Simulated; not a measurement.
Computed with DFT PBE, scalar-relativistic, plane waves, PAW. Settings: cutoff 420 eV, Γ-centred meshes spaced at most about 0.3 Å⁻¹, and about 0.25 Å⁻¹ or finer for metals (2π included), Gaussian smearing. No spin polarisation.

All energies are static (0 K, no zero-point motion).

Question: Order these relaxed structures of Ta2H3 by energy, lowest first, with the energy over the lowest of them.
1.

```cif
data_structure
_symmetry_space_group_name_H-M 'P-3m1'
_symmetry_Int_Tables_number 164
_cell_length_a 3.0634
_cell_length_b 3.0634
_cell_length_c 5.3671
_cell_angle_alpha 90.000
_cell_angle_beta 90.000
_cell_angle_gamma 120.000
_cell_volume 43.62
loop_
_atom_site_label
_atom_site_type_symbol
_atom_site_symmetry_multiplicity
_atom_site_Wyckoff_symbol
_atom_site_fract_x
_atom_site_fract_y
_atom_site_fract_z
_atom_site_occupancy
Ta1 Ta 2 d 0.66667 0.33333 0.76638 1
H1 H 2 d 0.66667 0.33333 0.39273 1
H2 H 1 a 0.00000 0.00000 0.00000 1
```

2.

```cif
data_structure
_symmetry_space_group_name_H-M 'P6/mmm'
_symmetry_Int_Tables_number 191
_cell_length_a 2.9429
_cell_length_b 2.9429
_cell_length_c 6.6221
_cell_angle_alpha 90.000
_cell_angle_beta 90.000
_cell_angle_gamma 120.000
_cell_volume 49.67
loop_
_atom_site_label
_atom_site_type_symbol
_atom_site_symmetry_multiplicity
_atom_site_Wyckoff_symbol
_atom_site_fract_x
_atom_site_fract_y
_atom_site_fract_z
_atom_site_occupancy
Ta1 Ta 2 e 0.00000 0.00000 0.23045 1
H1 H 1 b 0.00000 0.00000 0.50000 1
H2 H 2 c 0.33333 0.66667 0.00000 1
```

3.

```cif
data_structure
_symmetry_space_group_name_H-M 'R32:H'
_symmetry_Int_Tables_number 155
_cell_length_a 5.0010
_cell_length_b 5.0010
_cell_length_c 6.0714
_cell_angle_alpha 90.000
_cell_angle_beta 90.000
_cell_angle_gamma 120.000
_cell_volume 131.50
loop_
_atom_site_label
_atom_site_type_symbol
_atom_site_symmetry_multiplicity
_atom_site_Wyckoff_symbol
_atom_site_fract_x
_atom_site_fract_y
_atom_site_fract_z
_atom_site_occupancy
Ta1 Ta 6 c 0.00000 0.00000 0.25002 1
H1 H 9 e 0.74794 0.00000 0.50000 1
```

4.

```cif
data_structure
_symmetry_space_group_name_H-M 'P4/mbm'
_symmetry_Int_Tables_number 127
_cell_length_a 5.7625
_cell_length_b 5.7625
_cell_length_c 2.8571
_cell_angle_alpha 90.000
_cell_angle_beta 90.000
_cell_angle_gamma 90.000
_cell_volume 94.87
loop_
_atom_site_label
_atom_site_type_symbol
_atom_site_symmetry_multiplicity
_atom_site_Wyckoff_symbol
_atom_site_fract_x
_atom_site_fract_y
_atom_site_fract_z
_atom_site_occupancy
Ta1 Ta 4 g 0.28624 0.78624 0.00000 1
H1 H 2 a 0.00000 0.00000 0.00000 1
H2 H 4 h 0.11893 0.61893 0.50000 1
```

Answer: 1 (0 meV/atom), 3 (60 meV/atom), 4 (405 meV/atom), 2 (722 meV/atom). Forms: cell 1 La2O3 (A sesquioxide) type, P-3m1; cell 3 R32; cell 4 P4/mbm; cell 2 P6/mmm. Counting H atoms around Ta (those within 1.25 times the shortest such distance or 1.15 times the sum of covalent radii, 1.27 where that leaves under three; a plus sign parts nearer from farther groups): cell 1 has Ta 7; cell 3 has Ta 6; cell 4 has Ta 4+4; cell 2 has Ta 1+6. All come from invented guesses. Shaken at random and relaxed again, cell 1 came back.

Spin–orbit coupling, which can matter for Ta, is left out. With hydrogen, zero-point motion can shift such differences by 10 meV/atom or more. Cells without such a test can be saddle points. Some structure types and database cells were kept out of the candidates from the start, so a known form may be missing.
